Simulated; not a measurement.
A free-standing buckled honeycomb monolayer of PSb, relaxed with r2SCAN. The sheet's in-plane cell has a = 3.715 Å, b = 3.715 Å (γ = 120.0°), and its outermost atoms lie 1.41 Å apart along the normal. Around P lie 3 Sb at 2.57 Å; around Sb lie 3 P at 2.57 Å.

The questions ask for values computed with an electronic-structure code on this geometry. No spin polarisation and no zero-point or thermal motion; the cell was built from a prototype and may be hypothetical.

Question: Is there a gap with PBE, and of what kind?

Answer: PBE gives an indirect gap of 1.79 eV, from Γ to Γ–M (0.67 of the way from Γ); the least direct gap is 2.05 eV at Γ–M (0.60 of the way from Γ).

Question: How does the gap change from PBE to LDA (12×12×1)?

Answer: The LDA gap is indirect, 1.69 eV (Γ to Γ–M (0.67 of the way from Γ)), below the direct gap of 1.95 eV at Γ–M (0.60 of the way from Γ). The gap differs by -0.10 eV from PBE's.

Question: Estimate the gap with HSE06 on 6×6×1.

Answer: HSE06 gives an indirect gap of 2.40 eV, from Γ to Γ–M (0.67 of the way from Γ); the least direct gap is 2.72 eV at Γ–M (0.60 of the way from Γ). The gap differs by +0.61 eV from PBE's.

Question: What does PBE0 give for the gap (6×6×1 mesh)?

Answer: With PBE0 the valence top lies at Γ and the conduction bottom at Γ–M (0.67 of the way from Γ), 3.06 eV higher; the smallest vertical gap, at Γ–M (0.60 of the way from Γ), is 3.40 eV. The gap differs by +1.27 eV from PBE's.

No spin-orbit coupling is included; it can move band edges with weight on the heavy atoms by tenths of an eV.

Where an edge lies off the special points, it is a point of the mesh or the k point where a search put PBE's edge or least direct gap, reused for the other functionals, whose own edges may lie a little apart.

The meshes of the hybrids are coarse, so their gaps aren't converged to the digits shown.
